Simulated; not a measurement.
LuBi (NiAs-type structure)

Computed with an electronic-structure code (plane waves, PAW, 420 eV cutoff): PBE, scalar-relativistic, no spin polarisation, Γ-centred 8×8×6 mesh, 0.05 eV Gaussian smearing; PAW files: the program's generated set soft_2.

```
Lu Bi
1.0
     4.41209    0.00000    0.00000
    -2.20604    3.82098    0.00000
     0.00000    0.00000    7.35849
Lu Bi
2 2
Direct
  0.00000 0.00000 0.00000
  0.00000 0.00000 0.50000
  0.33333 0.66667 0.25000
  0.66667 0.33333 0.75000
```

This is a trial structure: such lanthanide and actinide compounds mostly take the rock-salt structure.

The run above is the reference. The same cell was run again with other input settings; several of them aren't fit for production, so the rows show the settings' effect and aren't properties of the material.

| keys changed | outcome | ΔE (meV/atom) | P (GPa) | gap on the mesh (eV) | cell moment (μB) | largest force component (eV/Å) | SCF iterations | rough core-seconds | new warnings |
| --- | --- | --- | --- | --- | --- | --- | --- | --- | --- |
| none (reference) | converged | 0.0 | 0.0 | metal | – | 0.000 | – | – | – |
| kpoints.mp_grid.grid: [8, 8, 6] → [6, 6, 5]; scf.occupations.method: "gaussian" → "fermi_dirac"; scf.occupations.width: 0.05 → 0.1 | converged | 4.2 | 0.0 | metal | – | 0.000 | 6 | 8 | – |
| scf.eigensolver.kind: "davidson"; hamiltonian.dispersion: "d3bjatm" | converged | – | -2.0 | metal | – | 0.000 | 6 | 24 | – |
| basis.ecutwfc: 420 → "200 eV" | converged | 8615.6 | 0.9 | metal | – | 0.000 | 8 | 4 | cutoff below recommended |
| kpoints.mp_grid.grid: [8, 8, 6] → [5, 5, 4]; scf.mixing.preconditioner: "local_kerker" | converged | 9.9 | 0.0 | metal | – | 0.000 | 7 | 6 | – |
| accuracy: "low" | converged | 0.0 | 0.0 | metal | – | 0.000 | 7 | 16 | – |

ΔE is the energy with the smearing extrapolated to zero. It is left out where the change alters the Hamiltonian or the spin treatment. The varied runs start from atomic densities (corrected by the program's trained start where that serves), with the default search for lower states unless a row changes it.

(1) What happens with these changes: kpoints.mp_grid.grid: [8, 8, 6] → [5, 5, 4]?

Answer:

(1) outcome converged, ΔE (meV/atom) 9.9, P (GPa) 0.0, gap on the mesh (eV) metal, largest force component (eV/Å) 0.000, SCF iterations 7, rough core-seconds 5.

The pair part of a dispersion correction pulls inward (a three-body part mostly pushes out), and in metals and ionic crystals with large ions it often overbinds.

3 further runs (cut off, refused for memory, with changed atoms or starts, or in doubt) are left out.

Of the reference: Scalar-relativistic only: spin–orbit splittings of the heavy atoms' levels are missing.

Hardware for the timed runs behind this: 2 threads of Arm Neoverse V2. The hosts were shared, and the program was a development build.
